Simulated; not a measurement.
Structure: SnClI (Janus 2H monolayer), at its r2SCAN minimum. In-plane lattice: a = 4.226 Å, b = 4.226 Å, γ = 120.0°; thickness between the outer nuclei 3.69 Å. Around Sn lie 3 Cl at 2.92 Å and 3 I at 3.21 Å; around Cl lie 3 Sn at 2.92 Å; around I lie 3 Sn at 3.21 Å.

```
Sn Cl I
1.0
     4.22596    0.00000    0.00000
    -2.11298    3.65979    0.00000
     0.00000    0.00000   30.45921
Sn Cl I
1 1 1
Cartesian
  0.0000 2.4399 9.1589
  2.1130 1.2199 10.7635
  2.1130 1.2199 7.0777
```
Two periodic directions, a and b.

The questions ask for values computed with an electronic-structure code on this geometry. No spin polarisation and no zero-point or thermal motion; the cell was built from a prototype and may be hypothetical.

Given (12×12×1 mesh): The PBE gap is indirect, 2.52 eV (K–Γ (0.50 of the way from K) to M), below the direct gap of 2.72 eV at K. A second conduction valley, at K, lies only 12 meV higher, so their order isn't settled.

(1) How does the gap change from PBE to LDA (12×12×1)?

(2) Estimate the gap with r2SCAN on 12×12×1.

(3) How does the gap change from PBE to HSE06 (6×6×1)?

(4) Estimate the gap with PBE0 on 6×6×1.

(5) Roughly how does the cost of the LDA run (12×12×1) compare with r2SCAN's (12×12×1)?

## Answers

(1) LDA gives an indirect gap of 2.42 eV, from k = (0.151, 0.156, 0) to M; the least direct gap is 2.66 eV at K. A second conduction valley, at K, lies only 39 meV higher, so their order isn't settled. The gap differs by -0.10 eV from PBE's.

(2) With r2SCAN the valence top lies at k = (0.151, 0.156, 0) and the conduction bottom at K, 2.72 eV higher; the smallest vertical gap, at K, is 2.91 eV. A second conduction valley, at M, lies only 13 meV higher, so their order isn't settled. The gap differs by +0.20 eV from PBE's.

(3) The HSE06 gap is indirect, 3.19 eV (k = (0.151, 0.156, 0) to M), below the direct gap of 3.40 eV at K. A second conduction valley, at K, lies only 7 meV higher, so their order isn't settled. The gap differs by +0.67 eV from PBE's.

(4) With PBE0 the valence top lies at k = (0.151, 0.156, 0) and the conduction bottom at M, 3.88 eV higher; the smallest vertical gap, at K, is 4.10 eV. A second conduction valley, at K, lies only 11 meV higher, so their order isn't settled. The gap differs by +1.36 eV from PBE's.

(5) About 0.4 times as much (27 core-seconds against 70 core-seconds, on 4 threads of Arm Neoverse V2, with other jobs on the host).

No spin-orbit coupling is included; it can move band edges with weight on the heavy atoms by tenths of an eV.

Where an edge lies off the special points, it is a point of the mesh or the k point where a search put PBE's edge or least direct gap, reused for the other functionals, whose own edges may lie a little apart.

Coordinates of k points refer to the reciprocal vectors of the primitive cell of the runs.

The meshes of the hybrids are coarse, so their gaps aren't converged to the digits shown.

Set aside, since their points miss a band edge that the other levels read or their mesh is too coarse: LC-ωPBE.
